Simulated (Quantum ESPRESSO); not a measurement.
Crystal: LiP.

```
Li P
1.0
     1.74756    1.00895    3.06963
    -1.74756    1.00895    3.06963
     0.00000   -2.01791    3.06963
Li P
1 1
Direct
  0.00778 0.00778 0.00778
  0.47122 0.47122 0.47122
```

The cell was built by a generator and needn't be a form met in nature.

Base run:

* Program: Quantum ESPRESSO 7.5
* Functional: PBE
* Potentials or basis: SSSP 1.3 efficiency PBE
* Cutoff: 748 eV
* Density cutoff: 5987 eV
* k mesh: 9 × 9 × 9
* Occupations: fermi-dirac, width 0.05 eV
* Spin: no spin polarisation

Its results: band gap on the k mesh none (metal or under the smearing width); pressure 0.5 GPa; largest force 1.237 eV/Å.

Task: The run is repeated on the same cell with these changes: potentials or basis from SSSP 1.3 efficiency PBE to JTH 2.0 PBE; cutoff from 748 eV to 490 eV; density cutoff from 5987 eV to 2939 eV; dispersion from none to D3M(BJ). What comes out?

Result: Band gap on the k mesh none (metal or under the smearing width); pressure -6.0 GPa; largest force 1.283 eV/Å.

Caveats: forces of over 1 eV/Å show positions far from the minimum, so gaps and moduli don't describe the material at rest; the cutoff is low for these files, which shifts pressure and relaxed volume (some runs); pairwise dispersion overbinds metals, which lowers pressure and volume (some runs).

Run times: of two timed runs behind this (inputs of 2 atoms), the shorter took 13 s of wall time and the longer 17 s, on one thread of Intel Xeon Platinum 8488C (Sapphire Rapids). Among them: PBE single point, 17 s. Launch command of the longer: `OMP_NUM_THREADS=1 pw.x -in pw.in > pw.out`. The hosts were shared, so the times are rough.
